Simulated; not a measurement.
# SiO2: the cell at several levels of theory

How does the equilibrium cell of SiO2 as a 2H monolayer depend on the functional? It is relaxed with PBE, r2SCAN, PBEsol, LDA and HSE06. This is a trial cell built on a prototype, not taken from a measured structure, and it needn't be the compound's ground state.

Code: an electronic-structure code. PAW datasets, plane waves, zero pressure. No spin polarisation. The prototype was imposed, so other structures may be more stable.

## Step 1: Starting point

In-plane lattice: a = 2.217 Å, b = 2.217 Å, γ = 120.0°; thickness between the outer nuclei 2.16 Å. Near Si stand 6 O at 1.68 Å; near O stand 3 Si at 1.68 Å.

Coordinates:

```
Si O
1.0
     2.21691    0.00000    0.00000
    -1.10845    1.91990    0.00000
     0.00000    0.00000   18.00000
Si O
1 2
Direct
  0.33333 0.66667 0.50000
  0.66667 0.33333 0.56013
  0.66667 0.33333 0.43987
```
Two periodic directions, a and b.

## Step 2: PBE: cell and atoms

The input, input.yaml:

```yaml
crystal:
  lattice:
    - [2.21690946, 0.0, 0.0]
    - [-1.10845473, 1.9198999103, 0.0]
    - [0.0, 0.0, 18.0]
  atoms:
    - { symbol: Si, position: [0.3333333333, 0.6666666667, 0.5] }
    - { symbol: O, position: [0.6666666667, 0.3333333333, 0.5601261533] }
    - { symbol: O, position: [0.6666666667, 0.3333333333, 0.4398738467] }
  periodic: [true, true, false]
kpoints:
  mp_grid: { grid: [12, 12, 1] }
hamiltonian:
  xc: pbe
scf:
  occupations: { method: fermi_dirac, width: 0.02 }
relax:
  f_tol: 0.005
  cell: {}
```

What it wrote:

```text
Warning: crystal.periodic: the lattice vector that does not repeat stood 0.000° off the slab's normal, 18.000 Å along it as the deck builds it. The run solves the slab on a vector along the normal, 28.129 Å long, with every atom where it was (on the deck's vector they left 15.84 Å outside them, and the widest stretch free of ions among them is 1.08 Å). A fractional position that the run reports is one of the run's cell, which starts as this one, and not of the deck's: it goes into a deck with that cell's vectors. The slab on that cell runs as it stands in a deck that lists each atom with its symbol and moment, types crystal.periodic and leaves out crystal.checkpoint, crystal.saddle_side, crystal.structure_sha256, crystal.space_group, crystal.setting, crystal.reduce_to_primitive, crystal.supercell, crystal.defects and each atom's wyckoff. Where those keys changed the vectors of the plane, lay the indices of each lattice_plane and lattice_line anew on these rows. Along the normal they count this vector already. An outside_sphere can name other atoms there (type this run's as sites). In the order of the run's atom list the slab is: crystal.lattice: [[2.21690946, 0.0, 0.0], [-1.10845473, 1.9198999103, 0.0], [0.0, -0.0, 28.1290830376]]; position: [0.3333333333, 0.6666666667, 0.31995355084876914]; position: [0.6666666667, 0.3333333333, 0.358428703343194]; position: [0.6666666667, 0.3333333333, 0.28147839835434424];
crystal.periodic: the lattice vector that does not repeat stood 0.000° off the slab's normal, 18.000 Å along it as the deck builds it. The run solves the slab on a vector along the normal, 28.129 Å long, with every atom where it was (on the deck's vector they left 15.84 Å outside them, and the widest stretch free of ions among them is 1.08 Å). A fractional position that the run reports is one of the run's cell, which starts as this one, and not of the deck's: it goes into a deck with that cell's vectors. The slab on that cell runs as it stands in a deck that lists each atom with its symbol and moment, types crystal.periodic and leaves out crystal.checkpoint, crystal.saddle_side, crystal.structure_sha256, crystal.space_group, crystal.setting, crystal.reduce_to_primitive, crystal.supercell, crystal.defects and each atom's wyckoff. Where those keys changed the vectors of the plane, lay the indices of each lattice_plane and lattice_line anew on these rows. Along the normal they count this vector already. An outside_sphere can name other atoms there (type this run's as sites). In the order of the run's atom list the slab is: crystal.lattice: [[2.21690946, 0.0, 0.0], [-1.10845473, 1.9198999103, 0.0], [0.0, -0.0, 28.1290830376]]; position: [0.3333333333, 0.6666666667, 0.31995355084876914]; position: [0.6666666667, 0.3333333333, 0.358428703343194]; position: [0.6666666667, 0.3333333333, 0.28147839835434424];
Engine: dft, x86_64-unknown-linux-gnu
Pseudopotentials: kind: paw
Pseudopotential: Si, paw, valence charge 4, recommended cutoff 420 eV (normal), Si.paw
Pseudopotential: O, paw, valence charge 6, recommended cutoff 420 eV (normal), O.paw
Functional definition: PBE
  parameter kappa = 0.804
  parameter beta = 0.06672455060314922
  exchange = pbe_x(kappa = kappa, mu = beta*pi^2/3)
  correlation = pbe_c(beta = beta)
Crystal: 3 atoms, lattice volume = 119.724 Å³
Basis set: ecut = 420 eV, 2375 PW (Γ), exchange–correlation on 30×30×384 points (8 copies of the dense FFT grid, shifted against one another)
Bands: 12, of which v1, the nominal top of the filled ones, is band 8 counted from 1 (7 counted from 0)
Symmetry: 12 space group operations
Space group: P-6m2 (ITA 187), of the structure as read, at distance tolerance 4.9e-5 Å
k-points: 19 of 144 (time reversal used)
Non-local potential: Si, projectors of the file, l = 0: 2, l = 1: 2, l = 2: 2
Non-local potential: O, projectors of the file, l = 0: 2, l = 1: 2, l = 2: 1
PAW form: soft (Blöchl's): semilocal exchange-correlation on the pseudo side does not see the compensation charge
PAW one-centre angular grid: Si, 110 points (default); XC on 64 Gauss nodes
PAW one-centre angular grid: O, 110 points (default); XC on 64 Gauss nodes
Initial density: superposition of atomic densities (neutral atoms: chi_scale 0, normalization atom), corrected by the library's trained network
Initial wavefunctions: pseudopotential atomic-orbital guess
Functional: x = pbe(κ = 0.804, μ = 0.2195149727645171), c = pbe(β = 0.06672455060314922)
SCF iter   1: F=—  HF=-1766.506637 eV  |F-HF|=—  |Δ(HF+E_count)|=         —  Δρ=6.68e-3  dr2=2.75e-2  ethr=1.77e-3  ⟨swp⟩=17.4  Hψ=3411  notcnv=0
preconditioner: auto → none  [insulator: Δε(μ)=2.707 eV  Ē_g=19.637 eV  σ=0.020 eV  W_gap=1.00  n_scr=16 (ndim 8)  ℏωp=13.6 eV  f_vac=0.810  D(μ)=0.00/eV (n_scr^D=0)  ε∞_Penn≈1.5]
SCF iter   2: F=—  HF=-1766.504274 eV  |F-HF|=—  |Δ(HF+E_count)|=   2.36e-3  Δρ=3.02e-3  dr2=5.85e-3  ethr=1.72e-4  ⟨swp⟩=5.3  Hψ=804  notcnv=0
SCF iter   3: F=—  HF=-1766.504774 eV  |F-HF|=—  |Δ(HF+E_count)|=   4.99e-4  Δρ=1.22e-3  dr2=2.20e-3  ethr=3.66e-5  ⟨swp⟩=5.6  Hψ=734  notcnv=0
SCF iter   4: F=—  HF=-1766.504434 eV  |F-HF|=—  |Δ(HF+E_count)|=   3.39e-4  Δρ=1.95e-4  dr2=1.67e-5  ethr=1.37e-5  ⟨swp⟩=5.5  Hψ=698  notcnv=0
SCF iter   5: F=—  HF=-1766.504460 eV  |F-HF|=—  |Δ(HF+E_count)|=   2.63e-5  Δρ=3.57e-5  dr2=8.57e-7  ethr=1.05e-7  ⟨swp⟩=5.8  Hψ=881  notcnv=0
SCF iter   6: F=-1766.504474 eV  HF=-1766.504474 eV  |F-HF|=3.80e-8  |Δ(HF+E_count)|=   1.36e-5  Δρ=1.07e-5  dr2=8.11e-8  ethr=6.25e-10  ⟨swp⟩=9.9  Hψ=1535  notcnv=0
SCF 1 converged in 6 iterations: F = -1766.504474 eV  dr2 = 8.11e-8
relax step   1: F+E_penalty+E_count = -1766.50447398 eV  Δ(F+E_penalty+E_count) = +0.000e0 eV  max|allowed force component| = 1.308e0 eV/Å  Δτ_max = 0.0000 Å  P = +109.318 N/m  Ω = 119.724 Å³  fix = [c, alpha, beta]  reactions: c +0.000 N/m  (6 SCF iters, dr2 threshold 1.00e-7 eV, accepted)
Crystal: 3 atoms, lattice volume = 131.684 Å³
Basis set: ecut = 420 eV, 2531 PW (Γ), exchange–correlation on 30×30×384 points (8 copies of the dense FFT grid, shifted against one another)
Initial density: handed on by an earlier stage of this run
Initial wavefunctions: those handed on with the density
iter 1 solved again at ethr=6.81e-4 eV; its pass at ethr=3.10e-3 eV (dr2=1.09e-1 eV) is discarded
SCF iter   1: F=—  HF=-1768.756175 eV  |F-HF|=—  |Δ(HF+E_count)|=         —  Δρ=8.49e-3  dr2=1.07e-1  ethr=6.81e-4  ⟨swp⟩=2.5  Hψ=2952  notcnv=0
preconditioner: auto → none  [insulator: Δε(μ)=3.721 eV  Ē_g=18.512 eV  σ=0.020 eV  W_gap=1.00  n_scr=16 (ndim 8)  ℏωp=12.9 eV  f_vac=0.814  D(μ)=0.00/eV (n_scr^D=0)  ε∞_Penn≈1.5]
SCF iter   2: F=—  HF=-1768.713884 eV  |F-HF|=—  |Δ(HF+E_count)|=   4.23e-2  Δρ=2.68e-3  dr2=2.80e-3  ethr=6.69e-4  ⟨swp⟩=4.9  Hψ=1045  notcnv=0  defer=1
SCF iter   3: F=—  HF=-1768.713548 eV  |F-HF|=—  |Δ(HF+E_count)|=   3.36e-4  Δρ=1.35e-3  dr2=6.28e-4  ethr=1.75e-5  ⟨swp⟩=5.1  Hψ=770  notcnv=0
SCF iter   4: F=—  HF=-1768.713660 eV  |F-HF|=—  |Δ(HF+E_count)|=   1.12e-4  Δρ=6.83e-4  dr2=5.69e-4  ethr=3.92e-6  ⟨swp⟩=3.4  Hψ=649  notcnv=0
SCF iter   5: F=—  HF=-1768.713496 eV  |F-HF|=—  |Δ(HF+E_count)|=   1.64e-4  Δρ=1.44e-4  dr2=1.80e-5  ethr=3.56e-6  ⟨swp⟩=3.3  Hψ=467  notcnv=0
SCF iter   6: F=—  HF=-1768.713490 eV  |F-HF|=—  |Δ(HF+E_count)|=   5.96e-6  Δρ=5.11e-5  dr2=1.52e-6  ethr=1.12e-7  ⟨swp⟩=3.7  Hψ=603  notcnv=0
SCF iter   7: F=—  HF=-1768.713490 eV  |F-HF|=—  |Δ(HF+E_count)|=   1.15e-7  Δρ=2.41e-5  dr2=3.88e-7  ethr=1.87e-9  ⟨swp⟩=8.3  Hψ=1314  notcnv=0
SCF iter   8: F=-1768.713489 eV  HF=-1768.713489 eV  |F-HF|=1.80e-8  |Δ(HF+E_count)|=   1.29e-7  Δρ=6.23e-6  dr2=2.39e-8  ethr=1.87e-9  ⟨swp⟩=7.3  Hψ=1132  notcnv=0
SCF 2 converged in 8 iterations: F = -1768.713489 eV  dr2 = 2.39e-8
relax step   2: F+E_penalty+E_count = -1768.71348938 eV  Δ(F+E_penalty+E_count) = -2.209e0 eV  max|allowed force component| = 1.506e0 eV/Å  Δτ_max = 0.0163 Å  P = +64.248 N/m  Ω = 131.684 Å³  energy of the carried Pulay correction = -1.162e-2 eV  fix = [c, alpha, beta]  reactions: c +0.000 N/m  (8 SCF iters, dr2 threshold 3.00e-7 eV, accepted)
Crystal: 3 atoms, lattice volume = 144.211 Å³
Basis set: ecut = 420 eV, 2741 PW (Γ), exchange–correlation on 30×30×384 points (8 copies of the dense FFT grid, shifted against one another)
iter 1 solved again at ethr=8.10e-4 eV; its pass at ethr=3.10e-3 eV (dr2=1.30e-1 eV) is discarded
SCF iter   1: F=—  HF=-1770.056531 eV  |F-HF|=—  |Δ(HF+E_count)|=         —  Δρ=9.32e-3  dr2=1.27e-1  ethr=8.10e-4  ⟨swp⟩=2.7  Hψ=2780  notcnv=0
preconditioner: auto → none  [insulator: Δε(μ)=4.208 eV  Ē_g=17.697 eV  σ=0.020 eV  W_gap=1.00  n_scr=16 (ndim 8)  ℏωp=12.4 eV  f_vac=0.812  D(μ)=0.00/eV (n_scr^D=0)  ε∞_Penn≈1.5]
SCF iter   2: F=—  HF=-1770.006744 eV  |F-HF|=—  |Δ(HF+E_count)|=   4.98e-2  Δρ=2.16e-3  dr2=2.19e-3  ethr=7.94e-4  ⟨swp⟩=4.6  Hψ=1040  notcnv=0
SCF iter   3: F=—  HF=-1770.006921 eV  |F-HF|=—  |Δ(HF+E_count)|=   1.77e-4  Δρ=1.09e-3  dr2=6.19e-4  ethr=1.37e-5  ⟨swp⟩=4.8  Hψ=723  notcnv=0
SCF iter   4: F=—  HF=-1770.007066 eV  |F-HF|=—  |Δ(HF+E_count)|=   1.46e-4  Δρ=5.32e-4  dr2=4.82e-4  ethr=3.87e-6  ⟨swp⟩=3.7  Hψ=666  notcnv=0
SCF iter   5: F=—  HF=-1770.006947 eV  |F-HF|=—  |Δ(HF+E_count)|=   1.19e-4  Δρ=1.18e-4  dr2=2.17e-5  ethr=3.01e-6  ⟨swp⟩=3.3  Hψ=464  notcnv=0
SCF iter   6: F=—  HF=-1770.006845 eV  |F-HF|=—  |Δ(HF+E_count)|=   1.03e-4  Δρ=3.33e-5  dr2=9.10e-7  ethr=1.35e-7  ⟨swp⟩=3.5  Hψ=534  notcnv=0
SCF iter   7: F=-1770.006844 eV  HF=-1770.006845 eV  |F-HF|=1.17e-7  |Δ(HF+E_count)|=   2.87e-8  Δρ=1.46e-5  dr2=1.55e-7  ethr=1.87e-9  ⟨swp⟩=8.8  Hψ=1331  notcnv=0
SCF 3 converged in 7 iterations: F = -1770.006844 eV  dr2 = 1.55e-7
relax step   3: F+E_penalty+E_count = -1770.00684445 eV  Δ(F+E_penalty+E_count) = -1.293e0 eV  max|allowed force component| = 8.067e-1 eV/Å  Δτ_max = 0.0054 Å  P = +30.747 N/m  Ω = 144.211 Å³  energy of the carried Pulay correction = -2.267e-2 eV  fix = [c, alpha, beta]  reactions: c +0.000 N/m  (7 SCF iters, dr2 threshold 3.00e-7 eV, accepted)
[... from here on, the SCF cycles and remarks between the steps are left out ...]
relax step   4: F+E_penalty+E_count = -1770.51764867 eV  Δ(F+E_penalty+E_count) = -5.108e-1 eV  max|allowed force component| = 2.907e-1 eV/Å  Δτ_max = 0.0073 Å  P = +5.918 N/m  Ω = 157.326 Å³  energy of the carried Pulay correction = -3.318e-2 eV  fix = [c, alpha, beta]  reactions: c +0.000 N/m  (6 SCF iters, dr2 threshold 3.00e-7 eV, accepted)
relax step   5: F+E_penalty+E_count = -1770.54143391 eV  Δ(F+E_penalty+E_count) = -2.379e-2 eV  max|allowed force component| = 4.497e-2 eV/Å  Δτ_max = 0.0054 Å  P = +0.724 N/m  Ω = 160.691 Å³  energy of the carried Pulay correction = -3.572e-2 eV  fix = [c, alpha, beta]  reactions: c +0.000 N/m  (6 SCF iters, dr2 threshold 3.00e-7 eV, accepted)
relax step   6: F+E_penalty+E_count = -1770.54151895 eV  Δ(F+E_penalty+E_count) = -8.503e-5 eV  max|allowed force component| = 1.193e-3 eV/Å  Δτ_max = 0.0010 Å  P = +0.022 N/m  Ω = 161.167 Å³  energy of the carried Pulay correction = -3.608e-2 eV  fix = [c, alpha, beta]  reactions: c +0.000 N/m  (4 SCF iters, dr2 threshold 3.00e-7 eV, accepted)
relax step   7: F+E_penalty+E_count = -1770.82591801 eV  Δ(F+E_penalty+E_count) = -2.844e-1 eV  max|allowed force component| = 6.717e-2 eV/Å  Δτ_max = 0.0000 Å  P = +7.036 N/m  Ω = 161.167 Å³  fix = [c, alpha, beta]  reactions: c +0.000 N/m  stress off target by 7.04e0 N/m on what of the cell is left free  SCF on the basis re-selected at this cell (its energy is not comparable with the rows above)  (8 SCF iters)
relax step   8: F+E_penalty+E_count = -1770.86734729 eV  Δ(F+E_penalty+E_count) = -4.143e-2 eV  max|allowed force component| = 2.964e-2 eV/Å  Δτ_max = 0.0014 Å  P = +1.459 N/m  Ω = 166.217 Å³  energy of the carried Pulay correction = -5.485e-3 eV  fix = [c, alpha, beta]  reactions: c +0.000 N/m  (6 SCF iters, dr2 threshold 3.00e-7 eV, accepted)
relax step   9: F+E_penalty+E_count = -1770.86759393 eV  Δ(F+E_penalty+E_count) = -2.466e-4 eV  max|allowed force component| = 3.197e-2 eV/Å  Δτ_max = 0.0002 Å  P = -0.166 N/m  Ω = 167.846 Å³  energy of the carried Pulay correction = -7.563e-3 eV  fix = [c, alpha, beta]  reactions: c -0.000 N/m  (5 SCF iters, dr2 threshold 3.00e-7 eV, accepted)
relax step  10: F+E_penalty+E_count = -1770.86785892 eV  Δ(F+E_penalty+E_count) = -2.650e-4 eV  max|allowed force component| = 1.163e-2 eV/Å  Δτ_max = 0.0010 Å  P = -0.001 N/m  Ω = 167.684 Å³  energy of the carried Pulay correction = -7.349e-3 eV  fix = [c, alpha, beta]  reactions: c -0.000 N/m  (4 SCF iters, dr2 threshold 6.39e-8 eV, accepted)
relax step  11: F+E_penalty+E_count = -1770.86786585 eV  Δ(F+E_penalty+E_count) = -6.936e-6 eV  max|allowed force component| = 2.113e-5 eV/Å  Δτ_max = 0.0003 Å  P = -0.000 N/m  Ω = 167.681 Å³  energy of the carried Pulay correction = -7.346e-3 eV  fix = [c, alpha, beta]  reactions: c -0.000 N/m  (4 SCF iters, dr2 threshold 8.45e-9 eV, accepted)
relax step  12: F+E_penalty+E_count = -1770.87587935 eV  Δ(F+E_penalty+E_count) = -8.013e-3 eV  max|allowed force component| = 1.385e-3 eV/Å  Δτ_max = 0.0000 Å  P = +0.087 N/m  Ω = 167.681 Å³  fix = [c, alpha, beta]  reactions: c +0.000 N/m  stress off target by 8.68e-2 N/m on what of the cell is left free  SCF on the basis re-selected at this cell (its energy is not comparable with the rows above)  (6 SCF iters)
relax step  13: F+E_penalty+E_count = -1770.87581194 eV  Δ(F+E_penalty+E_count) = +6.741e-5 eV  max|allowed force component| = 1.178e-5 eV/Å  Δτ_max = 0.0000 Å  P = +0.005 N/m  Ω = 167.766 Å³  energy of the carried Pulay correction = -7.609e-5 eV  fix = [c, alpha, beta]  reactions: c +0.000 N/m  (4 SCF iters, dr2 threshold 1.27e-8 eV, accepted)
iter 1 solved again at ethr=1.34e-6 eV; its pass at ethr=3.10e-3 eV (dr2=2.15e-4 eV) is discarded
SCF iter   1: F=—  HF=-1770.875816 eV  |F-HF|=—  |Δ(HF+E_count)|=         —  Δρ=4.86e-6  dr2=1.72e-8  ethr=1.34e-6  ⟨swp⟩=5.7  Hψ=3795  notcnv=0
eigensolver tolerance schedule: the retry pair's looser diagonalisation over-reported the residual by 12502.98 of it (diagonalisation noise at an unbounded share of the residual, at the tolerance the schedule requests for it); recorded, not acted on — ethr = c·dr2/N_el stays at c = 1.0e-1
preconditioner: auto → none  [insulator: Δε(μ)=3.320 eV  Ē_g=16.325 eV  σ=0.020 eV  W_gap=1.00  n_scr=16 (ndim 8)  ℏωp=11.5 eV  f_vac=0.807  D(μ)=0.00/eV (n_scr^D=0)  ε∞_Penn≈1.5]
SCF iter   2: F=—  HF=-1770.875890 eV  |F-HF|=—  |Δ(HF+E_count)|=   7.32e-5  Δρ=2.38e-6  dr2=1.22e-8  ethr=1.07e-10  ⟨swp⟩=6.5  Hψ=969  notcnv=0
SCF iter   3: F=—  HF=-1770.875890 eV  |F-HF|=—  |Δ(HF+E_count)|=   2.91e-9  Δρ=1.10e-6  dr2=7.39e-10  ethr=7.63e-11  ⟨swp⟩=2.8  Hψ=375  notcnv=0
SCF iter   4: F=—  HF=-1770.875890 eV  |F-HF|=—  |Δ(HF+E_count)|=  2.22e-10  Δρ=3.02e-7  dr2=1.08e-10  ethr=4.62e-12  ⟨swp⟩=3.6  Hψ=563  notcnv=0
SCF iter   5: F=—  HF=-1770.875890 eV  |F-HF|=—  |Δ(HF+E_count)|=  1.48e-11  Δρ=1.34e-7  dr2=2.80e-11  ethr=1.00e-12  ⟨swp⟩=14.3  Hψ=2054  notcnv=0
SCF iter   6: F=-1770.875890 eV  HF=-1770.875890 eV  |F-HF|=3.48e-11  |Δ(HF+E_count)|=  5.91e-12  Δρ=3.86e-8  dr2=1.64e-12  ethr=1.00e-12  ⟨swp⟩=9.2  Hψ=1542  notcnv=0
SCF 14 converged in 6 iterations: F = -1770.875890 eV  dr2 = 1.64e-12
relax step  14: F+E_penalty+E_count = -1770.87588951 eV  Δ(F+E_penalty+E_count) = -7.757e-5 eV  max|allowed force component| = 9.855e-6 eV/Å  Δτ_max = 0.0000 Å  P = +0.006 N/m  Ω = 167.766 Å³  fix = [c, alpha, beta]  reactions: c +0.000 N/m  stress off target by 5.73e-3 N/m on what of the cell is left free  SCF on the basis re-selected at this cell (its energy is not comparable with the rows above)  (6 SCF iters)
basis re-selected at this cell: Δ(F+E_penalty+E_count) = -7.757e-5 eV, ΔP = +0.001 N/m vs the last step (what re-selecting the basis moved, of the pressure what is left beyond the Pulay correction that the steps carried, after the strain that the cell walked since its last selection, with what the two solves' SCF thresholds leave and, on support functions, any second-order correction that the steps lacked; it is no measure of the basis error at this ecutwfc). This SCF's stress stands 5.73e-3 N/m from its target on what of the cell is left free (relax.cell.stress_2d_tol is 5.00e-2 N/m) and its largest allowed force component is 9.86e-6 eV/Å (relax.f_tol is 5.00e-3 eV/Å): within both
SCF converged after 6 iterations
Free energy (F): -1770.875890 eV
Harris-Foulkes:  -1770.875890 eV  (|F-HF|=3.48e-11)
Internal energy: -1770.875890 eV  (E = F + TS)
E sigma→0 (E₀):  -1770.875890 eV
Fermi energy:    -7.048193 eV
--- Per-component energies (eV) ---
  E_band       = -259.782626
  E_kinetic    = 400.302896
  E_local      = -23296.941757  (includes V_loc(G=0)·N_el)
  E_nonlocal   = 117.931436
  E_hartree    = 11415.533636
  E_xc         = -205.047534
  E_vxc        = -238.413612  (∫ρ·V_xc dr)
  E_paw        = -828.614548  (= ΣΔE_a)
  E_vpaw       = -73.733790  (= ΣTr[D̂ρ^β])
  E_aug_tail   = 0.004884  (compensation charges beyond the density's cutoff)
  E_ewald      = 10625.955097
  E_smearing   = -0.000000  (= −TS)
  E_closure    = -0.000000  (closes the sum)
  Σ components = -1770.875890   (vs F -1770.875890, Δ=0.00e0)
--- Forces (eV/Å), atoms counted from 1 ---
  atom   1  Si    -0.00000000    -0.00000000     0.00000000
  atom   2  O      0.00000000     0.00000000     0.00000986
  atom   3  O      0.00000000     0.00000000    -0.00000986
  max |Σ_I F_I| component: 2.22e-16 eV/Å
--- 2D stress c σ (N/m, compression-positive) ---
        0.005731      -0.000000       0.000000
       -0.000000       0.005731      -0.000000
        0.000000      -0.000000       0.000000
  P = ½ c Tr σ = 0.0057 N/m
--- Band table (eV; the first three rows and the last of 19) ---
  k-point 0: bands = ["-30.2855", "-27.1115", "-15.2339", "-10.7418", "-10.7418", "-9.8741", "-9.3684", "-9.3684", "-5.4024", "-0.5511 (-0.5520°)", "-0.2847", "0.2911"]
  k-point 1: bands = ["-30.1673", "-27.0227", "-15.1596", "-11.4352", "-10.8592", "-9.8228", "-9.7950", "-9.4515", "-4.9026", "-0.2925 (-0.2938°)", "-0.1060", "0.5592"]
  k-point 2: bands = ["-29.8265", "-26.7692", "-15.0168", "-12.8550", "-11.1623", "-10.8829", "-9.6712", "-9.6354", "-4.0740", "0.3343 (0.3329°)", "0.3623", "0.6734"]
  k-point 18: bands = ["-27.6521", "-25.2602", "-16.5575", "-16.2525", "-13.6053", "-12.7878", "-12.7840", "-8.7228", "-3.2048", "-1.0012", "4.5449", "4.9426"]
  ° read free of the cell's end (the report's vacuum.weakly_bound_levels)
--- Relaxed structure (11 steps of the walk, 11 accepted, 3 SCFs on fresh bases) ---
  F+E_penalty+E_count = -1770.87588951 eV   max|allowed force component| = 9.855e-6 eV/Å   (the final SCF, on the basis selected at the relaxed cell)
  cell:  # Å, volume = 167.7660 Å³
    - [2.624272151786561, 0.0, -7.378720632443261e-82]
    - [-1.3121360758932805, 2.272686349891214, 1.3682800307654705e-81]
    - [-9.362432211306838e-81, 1.4641716573132492e-80, 28.1290830376]
  atoms:
    - { symbol: Si, position: [0.33333333333333326, 0.6666666666666665, 0.31995355084876914] }
    - { symbol: O, position: [0.6666666666666666, 0.33333333333333326, 0.3586095667754311] }
    - { symbol: O, position: [0.6666666666666666, 0.33333333333333326, 0.2812975349221071] }
```

Wall time 9.3 s (1 × NVIDIA H100 80GB HBM3 with 2 threads of AMD EPYC 7R13 (Zen 3), shared host); peak host memory 1.2 GiB.

The path of the relaxation:

```tsv
step	energy change (meV/atom)	largest force (eV/Å)	area (Å²/atom)
1	0.0	1.3079	1.419
2	-736.3	1.5057	1.560
3	-1167.5	0.8067	1.709
4	-1337.7	0.2907	1.864
5	-1345.7	0.0450	1.904
6	-1345.7	0.0012	1.910
7	-1440.5	0.0672	1.910
8	-1454.3	0.0296	1.970
9	-1454.4	0.0320	1.989
10	-1454.5	0.0116	1.987
11	-1454.5	0.0000	1.987
12	-1457.1	0.0014	1.987
13	-1457.1	0.0000	1.988
14	-1457.1	0.0000	1.988
```

The table lists every geometry solved, with passes on a fresh basis, whose energies don't compare exactly with the rows above.

|  | before | after | change |
| --- | --- | --- | --- |
| a (Å) | 2.217 | 2.624 | +18.38 % |
| area (Å²/atom) | 1.419 | 1.988 | +40.13 % |
| shortest distance (Å) | 1.676 | 1.865 | +11.26 % |
| thickness (Å) | 2.165 | 2.175 | +0.010 Å |

[end of part 1 of 3]
